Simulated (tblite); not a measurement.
Settings test, tblite on BiTeBr

Simulated with tblite 0.8.0. This is a test of settings. The cell was built from a prototype and was relaxed with r2SCAN in plane waves (unnamed code). It may be hypothetical. It is a single sheet, repeated along a and b, with vacuum along c. All runs are without spin polarisation.

The sheet's in-plane cell has a = 4.321 Å, b = 4.321 Å (γ = 120.0°), and its outermost atoms lie 3.55 Å apart along the normal. Bi has 3 Te at 3.04 Å and 3 Br at 3.08 Å; Te has 3 Bi at 3.04 Å; Br has 3 Bi at 3.08 Å.

The base run uses GFN2-xTB on a cluster of 27 atoms.

```python
import json
from ase import Atoms
from ase.build import make_supercell
from ase.units import Bohr, GPa, Hartree
from tblite.interface import Calculator

atoms = Atoms(['Bi', 'Te', 'Br'],
              cell=[[4.32066618, 0.0, 0.0], [-2.16033309, 3.74180667, 0.0], [0.0, 0.0, 30.5273284]],
              scaled_positions=[[0.0, 0.0, 0.295651738], [0.333333333, 0.666666667, 0.352478132], [0.666666667, 0.333333333, 0.23632355]],
              pbc=True)
cluster = make_supercell(atoms, [[3, 0, 0], [0, 3, 0], [0, 0, 1]])
calc = Calculator('GFN2-xTB', cluster.numbers, cluster.positions / Bohr, lattice=cluster.cell[:] / Bohr, periodic=cluster.pbc)
calc.set('temperature', 0.02 / Hartree)
calc.set('max-iter', 150)
res = calc.singlepoint()
levels = res.get('orbital-energies') * Hartree
nv = round(res.get('orbital-occupations').sum() / 2)
cells = len(cluster) // len(atoms)
out = {'energy_per_cell': res.get('energy') * Hartree / cells, 'homo': levels[nv - 1], 'lumo': levels[nv],
       'stress': (-res.get('virial') * Hartree / cluster.get_volume() / GPa).tolist(), 'charges': res.get('charges')[:len(atoms)].tolist(), 'electrons': 2 * nv / cells}
json.dump(out, open('results.json', 'w'))
for key, value in out.items():
    print(key, value)
```

Command: `python run.py`. It took 1.6 s on 1 thread of Arm Neoverse N1 (shared host), peak memory 0.095 GiB.

It converged with a gap of 2.30 eV. xTB was fitted to molecules, so gaps, charges and pressures of solids can be far off.

Each further run moved one setting: temperature (electronic temperature in eV); accuracy (scale of the thresholds); mixer-damping (damping of the charge mixer); max-iter (limit on cycles); cluster (size of the cluster in conventional cells). Changes are from the base run, which isn't itself converged in every setting; energies of another Hamiltonian, functional, basis or charge aren't compared, and those at a high electronic temperature are mostly its entropy term.

```csv
setting,how it ended,gap change (eV),energy change (meV/atom),pressure change (GPa),time (s)
temperature = 0.1,converged,0.00,0.0,–,1.5
accuracy = 10.0,converged,0.00,0.0,–,1.4
mixer-damping = 0.7,converged,0.00,0.0,–,1.5
max-iter = 2 (poor on purpose),not converged,–,–,–,1.3
cluster = 1x1x1 (poor on purpose),converged,-0.48,2487.5,–,0.91
cluster = 4x4x1,converged,0.01,-19.0,–,2.4
```

temperature = 0.1 changes nothing that matters here. accuracy = 10.0 changes nothing that matters here. mixer-damping = 0.7 changes nothing that matters here. With max-iter = 2 the cycle ended unconverged.

The end of the log, shortened, for max-iter = 2:

```
------------------------------------------------------------
  cycle        total energy    energy error   density error
------------------------------------------------------------
      1     -84.92573644082  -8.4948920E+01   3.7833181E-01
      2     -57.30866034968   2.7617076E+01   6.5280057E-01
------------------------------------------------------------
 total:                                   0.419 sec
tblite.exceptions.TBLiteRuntimeError: SCF not converged in 2 cycles
```

Spin-orbit coupling is left out; in compounds of Pb, Bi, Tl or Hg it can lower a gap by up to about 1 eV, split its edges or invert the bands.
